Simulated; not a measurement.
Method: DFT PBE, scalar-relativistic, plane waves, PAW. All cells share a 420 eV cutoff and Γ-centred k meshes spaced about 0.3 Å⁻¹ or finer (0.25 for metals, 2π included). Collinear spin where magnetic atoms keep a moment.

Temperature and zero-point effects are left out.

Two relaxed structures of TiGa₃Se₂:

A. (no moments)

```yaml
crystal:
  lattice:
    - [3.54225, 0.00000, 0.00000]
    - [-1.77112, 3.06768, 0.00000]
    - [0.00000, 0.00000, 11.40707]
  atoms:
    - { symbol: Ti, position: [0.00000, 0.00000, 0.50000] }
    - { symbol: Ga, position: [0.33333, 0.66667, 0.16336] }
    - { symbol: Ga, position: [0.66667, 0.33333, 0.83664] }
    - { symbol: Ga, position: [0.00000, 0.00000, 0.00000] }
    - { symbol: Se, position: [0.33333, 0.66667, 0.63943] }
    - { symbol: Se, position: [0.66667, 0.33333, 0.36057] }
```

B. (no moments)

```yaml
crystal:
  lattice:
    - [2.10173, -8.27710, 0.00000]
    - [2.10173, 8.27710, 0.00000]
    - [0.00000, 0.00000, 3.59538]
  atoms:
    - { symbol: Ti, position: [0.00000, 0.00000, 0.00000] }
    - { symbol: Ga, position: [0.50000, 0.50000, 0.50000] }
    - { symbol: Ga, position: [0.31700, 0.68300, 0.00000] }
    - { symbol: Ga, position: [0.68300, 0.31700, 0.00000] }
    - { symbol: Se, position: [0.12045, 0.87955, 0.50000] }
    - { symbol: Se, position: [0.87955, 0.12045, 0.50000] }
```

Problem. Which form is favoured at zero pressure, and by what margin per atom?

Solution. A is lower, by 157 meV/atom. A has space group P-3m1 (No. 164), 20.7 Å³/atom and no gap on its mesh; B has space group Cmmm (No. 65), 20.8 Å³/atom and no gap. Counting Se atoms around Ga and Ti (those within 1.25 times the shortest such distance or 1.15 times the sum of covalent radii, 1.27 where that leaves under three; the shortest distance is added where it exceeds 1.18 times the sum of covalent radii; a slash parts the counts of unlike sites), A has Ti 6, Ga 3 from 3.0 Å/6 from 4.6 Å and B has Ti 4, Ga 4 from 2.9 Å/4 from 3.0 Å. In A, Ti is surrounded by 6 Se at 2.59 Å and 6 Ti at 3.54 Å; Ga on a site of symmetry 3m is surrounded by 3 Ga at 2.77 Å, 3 Se at 3.04 Å and 6 Ga at 3.54 Å; around Se lie 3 Ti at 2.59 Å and 3 Ga at 3.04 Å; 1 more site not described. In B, Ti has 4 Se at 2.68 Å and 4 Ga at 2.77 Å; around Ga on a site of symmetry mmm lie 4 Ti at 2.77 Å and 4 Se at 2.90 Å; around Se lie 2 Ti at 2.68 Å and 6 Ga at 2.90–2.95 Å; 1 more site not described. Both come from trial cells of a structure search, whose lowest cell (P2_1/m, 21.4 Å³/atom) lies 57 meV/atom below the lower of the two.

In P-3m1 an odd number of electrons in the primitive cell allows no gap without spin; a larger cell or a magnetic state could open one. Trial moments fell under 0.15 μB along the way in Cmmm; another start might hold them. With atoms moved at random, A (by 57 meV/atom) fell into a lower structure. B had no clear such test and can be a saddle point. Some types were kept out of the candidates beforehand, so the set may lack a known form.

Wall times, where recorded: PBE cell relaxation (4 runs, 6 to 12 atoms), 2.2 to 11 min each on 1 to 4 threads; PBE phonon run, 11 min on 3 threads. They ran on Arm Neoverse V2. Launch command of the longest: `dft run input.yaml --threads 1 --pin off --max-ram 2560MiB --backend cpu --events-out ev --progress --plain --runs-dir out`. This isn't a like-for-like benchmark. The hosts were shared with other jobs. The program was a development build.
